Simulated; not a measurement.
Notes on BeCl$_{2}$

```xyz
6
Lattice="0.0000 0.0000 5.1722 5.1636 0.0000 0.0000 2.5818 4.8491 -2.5861" Properties=species:S:1:pos:R:3 pbc="T T T"
Cl    1.1428    1.1454    0.0000
Cl    6.6026    3.7036    2.5861
Cl    3.7245    3.7036    0.0000
Cl    4.0208    1.1454    2.5861
Be    0.0000    0.0000    1.2930
Be    0.0000    0.0000    3.8791
```

Method: PBE, no spin polarisation; PAW, plane waves to 420 eV, 6×6×6 Γ-centred mesh, cold occupations (width 0.0413 eV), atoms fixed.

Task: What does the stress say?

Result: The pressure is -1.0 GPa (compression positive), so with the atoms held at these fractions the cell would first shrink; the forces are large, so a full relaxation may end otherwise.

Task: What is the formation energy?

Result: -1.43 eV an atom against the elements' usual phases (free molecules for gases, crystals otherwise, with no correction for O₂ or N₂), so it is bound against them; other compounds may still compete. Relaxing would lower it.

Task: Give the Bader charges.

Result: Bader charges in e: Be +1.68, Cl -0.84. In the mean Be gives up most and Cl takes most.

Task: Where is the largest force?

Result: The largest is on Cl3 (and as large on other atoms): 0.84 eV/Å, components (-0.58, 0.60, 0.00). It makes 39° with the line to a nearest neighbour, Be6 at 2.07 Å, pointing towards it.

Task: Is there a gap, and of what kind?

Result: The gap is 6.31 eV, indirect (the least direct gap found is 6.48 eV). A semilocal functional usually gives too small a gap.

Origin: a known structure type with other elements, at an estimated volume, so it need not be a known compound.

Cost: the run behind this (6 atoms in its input) took 54 s of wall time on one thread (processor not recorded). The program was a development build.
